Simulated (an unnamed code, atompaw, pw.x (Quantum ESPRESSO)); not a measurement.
## From atom to crystal: PAW (atompaw) potential for hafnium (Hf)

atompaw 4.2.0.5 input, output lines left out:

```
Hf 72
GGA-PBESOL scalarrelativistic loggrid 2001 logderivrange -7 5 301
6 6 5 4 0 0
6 1 0
5 2 2
0 0 0
c
c
c
c
v
v
c
c
c
v
v
c
c
v
c
2
3.00 2.75 2.10 3.00
n
n
y
5
n
custom rrkj vanderbiltortho gaussian
bessel
1.55
1.90
1.90
3.00
3.00
3.00
```

Atomic tests: cutoffs needed: 25 Ry and 45 Ry (the cutoffs (Ry, on a coarse ladder) from which the occupation-weighted sum of valence levels, in a spherical-Bessel basis at the reference potential, stays within 10 and 1 mRy of its value at 400 Ry); ghost test: no extra level below or beside the all-electron valence levels (s, p, d, f tested) (spherical-Bessel basis up to 400 Ry, 20 bohr box); lowest eigenvalue of the overlap operator: 0.09 (s channel).

Crystal test: diamond Hf in pw.x 7.5, no spin, 8³ k-points, Fermi–Dirac smearing 0.01 Ry, cutoffs 55/550 Ry. The reference is all-electron LAPW (unnamed code) with the same functional, mesh and smearing; V0 and B0 come from Birch–Murnaghan fits to the pressures at five volumes. Errors are pseudo minus all-electron; Δ is the rms difference of the E(V) curves that follow from these fits, minima aligned, over ±6 % about the mean V0. Mesh and smearing are coarse, so the numbers serve the comparison and aren't converged zero-temperature values; the lattice is a test structure that the element need not adopt.

```tsv
V (Å³/atom)	P all-electron (GPa)	P pseudo (GPa)
30.927	1.57	3.77
31.741	0.75	2.76
32.555	-0.01	1.83
33.369	-0.72	0.96
34.183	-1.39	0.16
```

All-electron: a0 = 6.385 Å (V0 = 32.54 Å³/atom), B0 = 29.5 GPa.

Pseudopotential: mean pressure error (GPa): +1.86. The pressure does not cross zero within the volumes sampled, so no fit is given. The largest radius (3.00 bohr) exceeds half the bond length (2.61 bohr), so the spheres overlap, which is one possible source of error among others. This is a poor potential for the solid.

Task: At the middle volume, how do free energy and pressure move when the wave cutoff is lowered (ecutrho held at 550 Ry)?

Result:

| cutoff (Ry) | shift of F (meV/atom) | shift of P (GPa) |
| --- | --- | --- |
| 25 | +71.0 | -1.11 |
| 33 | +29.3 | -0.40 |
| 44 | +3.9 | -0.04 |

The run at the middle volume (29 k-points, 22 iterations) took about 1.7 min on one core of a shared host (AMD EPYC 7R43 64-Core Processor, 256 threads, 1004 GiB, load 63).
